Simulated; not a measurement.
# Th$_{2}$N$_{3}$: Hubbard U by linear response, PBE +U (Th: linear-response, N: linear-response) (computed with an electronic-structure code, plane waves, PAW)

Run with:

```bash
dft run input.yaml --threads 8 --pin off --max-ram 12288MiB --backend cpu --events-out ev --progress --plain --runs-dir out
```

Input file:

```yaml
crystal:
  lattice:
    - [3.9037188401, -1.0e-10, 0.0]
    - [-1.9518594199, 3.3807196848, 0.0]
    - [0.0, 0.0, 6.1270119791]
  atoms:
    - { symbol: Th, position: [0.3333333333, 0.6666666667, 0.248574589] }
    - { symbol: Th, position: [0.6666666667, 0.3333333333, 0.751425411] }
    - { symbol: "N", position: [0.0, 0.0, 0.0] }
    - { symbol: "N", position: [0.3333333333, 0.6666666667, 0.6418970285] }
    - { symbol: "N", position: [0.6666666667, 0.3333333333, 0.3581029715] }
basis:
  ecutwfc: 420
  ecutrho_ratio: 4
kpoints:
  mp_grid: { grid: [8, 8, 4] }
hamiltonian:
  xc: pbe
  hubbard:
    sites:
      - { species: "N", l: p, u_eff: linear-response }
      - { species: Th, l: f, u_eff: linear-response }
    lr: { qmesh: [2, 2, 2] }
scf:
  occupations: { method: gaussian, width: 0.05 }
output:
  forces: true
  stress: true
  eigenvalues: true
  populations: true
  hubbard: { sites: [{ species: Th, l: f }] }
  dos: { projected: true, de: 0.02 }
  write_density: true
  write_potential: true
  elf: true
  volumetric_format: npy
```

**Question.** What does this run give?

**Answer.** Hubbard U for Th (atom 1) = 2.64 eV from χ0 = -0.217 and χ = -0.139 eV⁻¹; Hubbard U for N (atom 3) = 6.80 eV from χ0 = -0.726 and χ = -0.123 eV⁻¹; Hubbard U for N (atom 4) = 6.67 eV from χ0 = -0.504 and χ = -0.116 eV⁻¹; gap on the mesh zero (metallic on this mesh); pressure 6.0 GPa.

Output (shortened):

```
Th: projections on atomic orbitals take those of the free atom [Xe 4f14 5d10] 5f0 6s2 6p6 6d2 7s2, of charge +0.00 (hamiltonian.pseudopotentials.projection_atoms); the dataset's partial waves leave at most 9.8e-5 of an orbital's norm unspanned inside its sphere
N: projections on atomic orbitals take those of the free atom [He] 2s2 2p3, of charge +0.00 (hamiltonian.pseudopotentials.projection_atoms); the dataset's partial waves leave at most 9.3e-9 of an orbital's norm unspanned inside its sphere
Engine: dft, aarch64-unknown-linux-gnu
davidson cushion auto → on  (block headroom 5 < Hubbard manifold empty extent 19; pin scf.eigensolver.cushion to override)
[…]
LR-U cycle 1: input U_eff = [0.000, 0.000, 0.000, 0.000, 0.000] eV
LR-U reference ψ shed before the perturbed-orbit SCFs — 0.02 GiB of wavefunction and exchange-operator storage released
LR-U cycle 1: largest |computed − input| of the U and V asked for = 6.7970 eV
LR-U result after 1 cycle(s), on the 2×2×2 q mesh at shift [0, 0, 0]:
[…]
Entropy (-TS):   -0.006085 eV (-1.217 meV/atom)
Fermi energy:    12.815564 eV
--- Forces (eV/Å), atoms counted from 1 ---
  atom   1  Th     0.00000000     0.00000000     0.06321186
  atom   2  Th    -0.00000000    -0.00000000    -0.06321186
  atom   3  N      0.00000000     0.00000000     0.00000000
  atom   4  N     -0.00000000     0.00000000     0.03512382
  atom   5  N      0.00000000    -0.00000000    -0.03512382
--- Stress (GPa, compression-positive) ---
        6.327577      -0.000000       0.000000
       -0.000000       6.327577      -0.000000
        0.000000      -0.000000       5.487250
  P = ⅓ Tr σ = 6.0475 GPa (60.475 kbar)
--- Löwdin populations: 5 sites ---
  site symbol       q [e]
     0     Th     11.0327
     1     Th     11.0327
     2      N      5.7404
     3      N      5.5470
     4      N      5.5470
  spilling = 0.002569 (of n_electrons = 39.000000)
--- Occupation matrices: 2 shells (run DFT+U table (all-electron-ortho-atomic); ε = 6.58e-3) ---
  Th0 f_5F: site group C3v (3m)
  Th0 f_5F -      Tr n = 0.2737  λ = 0.025 0.030 0.030 0.035 0.039 0.039 0.076  [6× xz2 0.17 E(0.67) | z3 0.50 A1(1.00)]
  Th1 f_5F: site group C3v (3m)
  Th1 f_5F -      Tr n = 0.2737  λ = 0.025 0.030 0.030 0.035 0.039 0.039 0.076  [6× xz2 0.17 E(0.67) | z3 0.50 A1(1.00)]
  Tr n, λ and their labels are of the run-group-symmetrised matrices; stabiliser: 24 of 24 elements of G0×{1,Θ} (closed), max defect 3.5e-16 at τ = 1.4e-3
```

Time: 56 s on 8 threads of Arm Neoverse V1 (shared host), peak memory 0.84 GiB.

Caveats: U wasn't tested against a finer q mesh; filled bands differ between k-points; spin–orbit coupling is left out; stress loosely converged; the cell was built from a structure type's sites at the measured volume.
